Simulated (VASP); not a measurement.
# CdSe: convergence, relaxation of the atoms

CdSe, P1 (no. 1), 8 atoms in the cell. PBE, relaxation of the atoms; PAW potentials Cd, Se (PBE set). VASP 6.6.1.

Wanted: energy within 1 meV/atom; two shortest distances of each atom within 0.01 Å.

POSCAR:
```
CdSe
1.0
    5.7479160000      0.0000000000      0.0000000000
    0.0000000000      5.7479160000      0.0000000000
    0.0000000000      0.0000000000      5.7479160000
Cd Se
4 4
Direct
    0.0077750000      0.0050060000      0.0010770000
    0.4879020000      0.5060160000      0.0024750000
    0.4971370000      0.0021070000      0.5014890000
    0.0071550000      0.4954460000      0.5036840000
    0.4947320000      0.4931390000      0.4912830000
    0.0108270000     -0.0044180000      0.4935690000
   -0.0058150000      0.4920030000     -0.0028070000
    0.5002870000      0.0107010000      0.0092290000
```

The series start from Force threshold EDIFFG (eV/Å): -0.02; Electronic threshold EDIFF (eV): 1e-6; Relaxation method: conjugate gradient, POTIM 0.5; Mixing and least electronic steps: default. Each series keeps the choices made before it, and each single choice may use up half of a tolerance.

## Force threshold EDIFFG (eV/Å)

| Force threshold EDIFFG (eV/Å) | Energy less reference (meV/atom) | Two shortest distances of each atom, largest deviation (Å) | SCF iterations |
|---|---|---|---|
| -0.1 | 0.8 | 0.025 | 35 |
| -0.05 | 0.1 | 0.013 | 56 |
| -0.03 | 0.1 | 0.013 | 56 |
| -0.02 | 0.1 | 0.008 | 61 |
| -0.01 | 0.0 | 0.004 | 76 |
| -0.005 | 0.0 | 0.001 | 86 |
| -0.002 (reference) | 0.0 | 0.000 | 94 |

Chosen: -0.01, the loosest value from which every tighter one stays within half of the tolerance.

## Electronic threshold EDIFF (eV)

| Electronic threshold EDIFF (eV) | Energy less reference (meV/atom) | Two shortest distances of each atom, largest deviation (Å) | SCF iterations | Time (s) |
|---|---|---|---|---|
| 0.001 | 0.0 | 0.005 | 87 | 102 |
| 0.0001 | 0.0 | 0.002 | 61 | 51 |
| 1e-5 | 0.0 | 0.001 | 75 | 57 |
| 1e-6 | 0.0 | 0.002 | 76 | 63 |
| 1e-7 (reference) | 0.0 | 0.000 | 100 | 62 |

Chosen: 0.001.

The chosen value ran slower here than the next tighter one.

## Relaxation method

| Relaxation method | Energy less reference (meV/atom) | Two shortest distances of each atom, largest deviation (Å) | SCF iterations | Time (s) |
|---|---|---|---|---|
| conjugate gradient, POTIM 0.5 | 0.0 | 0.000 | 87 | 102 |
| conjugate gradient, POTIM 0.2 | 0.1 | 0.011 | 43 | 37 |
| conjugate gradient, POTIM 1.0 | 0.1 | 0.003 | 65 | 58 |
| quasi-Newton, POTIM 0.5 | 0.1 | 0.008 | 67 | 59 |
| quasi-Newton, POTIM 0.3, 10 steps kept | 0.0 | 0.003 | 96 | 87 |
| quasi-Newton, POTIM 0.5, at least 5 electronic steps | 0.0 | 0.005 | 74 | 46 |
| damped dynamics, POTIM 0.2, SMASS 0.4 | 0.0 | 0.000 | 60 | 52 |
| damped dynamics, POTIM 0.4, SMASS 0.8 | 0.0 | 0.001 | 59 | 52 |
| velocity quench, POTIM 0.1 | 0.0 | 0.001 | 65 | 57 |

Chosen: damped dynamics, POTIM 0.4, SMASS 0.8, which stays within half of the tolerance.

## Mixing and least electronic steps

| Mixing and least electronic steps | Energy less reference (meV/atom) | Two shortest distances of each atom, largest deviation (Å) | Time (s) |
|---|---|---|---|
| default | 0.0 | 0.000 | 52 |
| MAXMIX 40 | 0.0 | 0.000 | 55 |
| NELMIN 4 | 0.0 | 0.003 | 67 |
| NELMIN 4, MAXMIX 40 | 0.0 | 0.002 | 68 |
| ALGO Fast | 0.0 | 0.001 | 54 |

Chosen: default; no other choice that stays within half of the tolerance saves 30 % of the time.

## All choices together

| Input | Energy less reference (meV/atom) | Two shortest distances of each atom, largest deviation (Å) | Time (s) |
|---|---|---|---|
| program defaults (naive) | 0.1 | 0.009 | 28 |
| chosen settings | 0.1 | 0.007 | 52 |
| reference settings throughout | 0.0 | 0.000 | 75 |

The tolerance is met.

## The input

INCAR:
```
  ALGO = Normal
  EDIFF = 0.001
  EDIFFG = -0.01
  ENCUT = 350
  IBRION = 3
  ISIF = 2
  ISMEAR = 0
  KPAR = 8
  LASPH = True
  LCHARG = False
  LREAL = False
  LWAVE = False
  NELM = 100
  NSW = 150
  POTIM = 0.4
  PREC = Normal
  SIGMA = 0.05
  SMASS = 0.8
```

KPOINTS:
```
k-points
0
Gamma
  3 3 3
```

Commands:
```
cat potpaw_PBE.64/Cd/POTCAR potpaw_PBE.64/Se/POTCAR > POTCAR
mpirun -np 8 vasp_std > vasp.out
```

The naive input happens to agree within the tolerance here, in 28 s.

Limits: this is another structure than the stable one of the compound; the start was distorted on purpose (atoms moved at random), so the space group given is the start's and not the crystal's.

The chosen input took VASP 6.6.1 52 s on 8 cores (Intel Xeon Platinum 8259CL @ 2.50GHz (Skylake/Cascade Lake)), a shared host.

## An input that fails: ionic step far too long

VASP's message: internal error in: us.F  at line: 1398 internal ERROR SETYLM_AUG: 20 -24 49 49 19 1 -25 If you are not a developer, you should not encounter this problem. Please submit a bug report.

Changes against the starting input:
```
- NELM = 100
- IBRION = 2
- NSW = 150
- POTIM = 0.5
+ NELM = 60
+ IBRION = 3
+ NSW = 30
+ POTIM = 5.0
+ SMASS = 0.4
```
